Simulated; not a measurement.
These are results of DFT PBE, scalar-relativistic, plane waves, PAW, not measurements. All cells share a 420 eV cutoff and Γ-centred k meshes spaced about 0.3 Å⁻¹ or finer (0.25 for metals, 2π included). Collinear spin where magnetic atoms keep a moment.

Temperature and zero-point effects are left out.

Two forms of Cd2CuO3 were relaxed alike.

A. (ferromagnetic moments up to 0.6 μB)

```xyz
6
Lattice="3.2622 0.0000 0.0000 -1.6311 2.8252 0.0000 0.0000 0.0000 7.9521" Properties=species:S:1:pos:R:3 pbc="T T T"
Cd    1.6311    0.9417    5.3979
Cd    0.0000    1.8834    2.5542
Cu    0.0000    0.0000    0.0000
O     1.6311    0.9417    1.1132
O     0.0000    1.8834    6.8390
O     0.0000    0.0000    3.9761
```

B. (ferromagnetic moments up to 0.6 μB)

```xyz
6
Lattice="-1.6011 2.3792 4.8467 1.6011 -2.3792 4.8467 1.6011 2.3792 -4.8467" Properties=species:S:1:pos:R:3 pbc="T T T"
Cd    0.0000    0.0000    3.2243
Cd    0.0000    0.0000    6.4691
Cu    0.0000    0.0000    0.0000
O     1.6011    0.0000    1.4242
O     0.0000    2.3792    3.4225
O     0.0000    2.3792    0.0000
```

Problem. Which form is favoured at zero pressure, and by what margin per atom?

Solution. They are level within the accuracy (under 1 meV/atom apart). A has Cd and Cu ordered on rock salt sites, space group P-3m1 (No. 164), 12.2 Å³/atom and no gap on its mesh; B has Cd and Cu ordered on rock salt sites, space group Immm (No. 71), 12.3 Å³/atom and no gap. Counting O atoms around Cd and Cu (those within 1.25 times the shortest such distance or 1.15 times the sum of covalent radii; a plus sign parts nearer from farther groups), A has Cd 6, Cu 6 and B has Cd 6, Cu 4+2. Both come from trial cells of a structure search, whose lowest cell (Cm, 13.0 Å³/atom) lies 51 meV/atom below the lower of the two.

For metals, differences of a few meV/atom aren't resolved. No Hubbard U is applied to the open shell of Cu. Another magnetic order may lie lower. In such compounds a missing gap is often an artefact of a semilocal functional without U, since the open shell pins the Fermi level. Cells relaxed within their symmetry can be saddle points. Some structure types and database cells were kept out of the candidates from the start, so a known form may be missing.

Cost: 3 of the runs behind this (PBE cell relaxation; inputs of 6 atoms) needed 89 s to 12 min of wall time each, on 1 to 4 threads of Intel Xeon Platinum 8375C (Ice Lake). Launch command of the longest: `dft run input.yaml --threads 1 --pin off --max-ram 2560MiB --backend cpu --events-out ev --progress --plain --runs-dir out`. The hosts were shared, so the times are rough. The program was a development build.
